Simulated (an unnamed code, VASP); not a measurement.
**Two plane-wave programs on BP2**

File INCAR:

```
SYSTEM = BP2
  PREC = Accurate
  ENCUT = 600
  EDIFF = 1E-6
  ISMEAR = 0
  SIGMA = 0.1
  LREAL = .FALSE.
  LASPH = .TRUE.
  NELM = 100
  ALGO = Normal
  ISIF = 3
  LWAVE = .FALSE.
  LCHARG = .FALSE.
  GGA = PE
  IBRION = 2
  NSW = 90
  EDIFFG = -0.04
```

Contents of KPOINTS:

```
Automatic mesh
0
G
  6 6 6
  0 0 0
```

The input POSCAR:

```
BP2
1.0
   -2.5188595200      2.5188595200      1.7441603200
    2.5188595200     -2.5188595200      1.7441603200
    2.5188595200      2.5188595200     -1.7441603200
B P
2 4
Direct
    0.0000000000      0.0000000000      0.0000000000
    0.7500000000      0.2500000000      0.5000000000
    0.3750000000      0.6250000000      0.7500000000
    0.3750000000      0.1250000000      0.7500000000
    0.3750000000      0.6250000000      0.2500000000
    0.8750000000      0.6250000000      0.2500000000
```

Input for the unnamed code:

```yaml
crystal:
  lattice:
    - [-2.51885952, 2.51885952, 1.74416032]
    - [2.51885952, -2.51885952, 1.74416032]
    - [2.51885952, 2.51885952, -1.74416032]
  atoms:
    - { symbol: B, position: [0.0, 0.0, 0.0] }
    - { symbol: B, position: [0.75, 0.25, 0.5] }
    - { symbol: P, position: [0.375, 0.625, 0.75] }
    - { symbol: P, position: [0.375, 0.125, 0.75] }
    - { symbol: P, position: [0.375, 0.625, 0.25] }
    - { symbol: P, position: [0.875, 0.625, 0.25] }
basis:
  ecutwfc: 420
kpoints:
  mp_grid: { grid: [6, 6, 6] }
hamiltonian:
  xc: pbe
scf:
  occupations: { method: gaussian, width: 0.1 }
  lower_state_search: "off"
output:
  forces: true
  stress: true
  eigenvalues: true
relax:
  adjacent_minimum: "off"
  f_tol: 0.04
  max_steps: 70
  cell: { stress_tol: 0.4 }
```

Alike in both runs: task relaxation of cell and atoms; functional PBE; k mesh 6 × 6 × 6; occupations gaussian, width 0.1 eV; no spin polarisation.

|  | VASP | unnamed code |
| --- | --- | --- |
| version | VASP 6.6.1 | unnamed code |
| potentials or method | VASP PAW PBE potentials, release 64 (B, P) | scalar-relativistic, plane waves, PAW |
| plane-wave cutoff (eV) | 600 | 420 |
| valence electrons in the cell | 26 | 26 |

The unnamed code gave:

| Property | Result |
| --- | --- |
| gap on the k mesh at the Fermi level, each at its own relaxed structure (eV) | none |
| relaxed volume (Å³/atom) | 12.14 |
| relaxed cell length with the largest relative difference (Å) | 4.761 |
| energy change over the relaxation (meV/atom) | -2003 |

Task: Estimate VASP's values.

Result: gap on the k mesh at the Fermi level, each at its own relaxed structure (eV): none; relaxed volume (Å³/atom): 12.09; relaxed cell length with the largest relative difference (Å): 4.756; energy change over the relaxation (meV/atom): -1976.

A gap of «none» marks a metal or a gap that the smearing closes.

Caveats: the k mesh is coarse (spacing up to 0.37 Å⁻¹), so the values aren't converged; the volume moved by over 15 % (VASP).

Time and hardware:

|  | unnamed code | VASP |
| --- | --- | --- |
| wall time | 18 s | not given |
| run on | 1 thread | 1 core |
| processor | Arm Neoverse V2 | Intel Xeon Platinum 8488C (Sapphire Rapids) |
| launch command | `dft run input.yaml --threads 1 --pin off --max-ram 2560MiB --backend cpu --events-out ev --progress --plain --runs-dir out` | `mpirun -np 1 vasp_std > vasp.out` |

Each run was timed once on a shared host, so it is rough. The unnamed code's time covers its whole relaxation, of 10 steps. The unnamed code was a development build. These times show the scale of the cost.
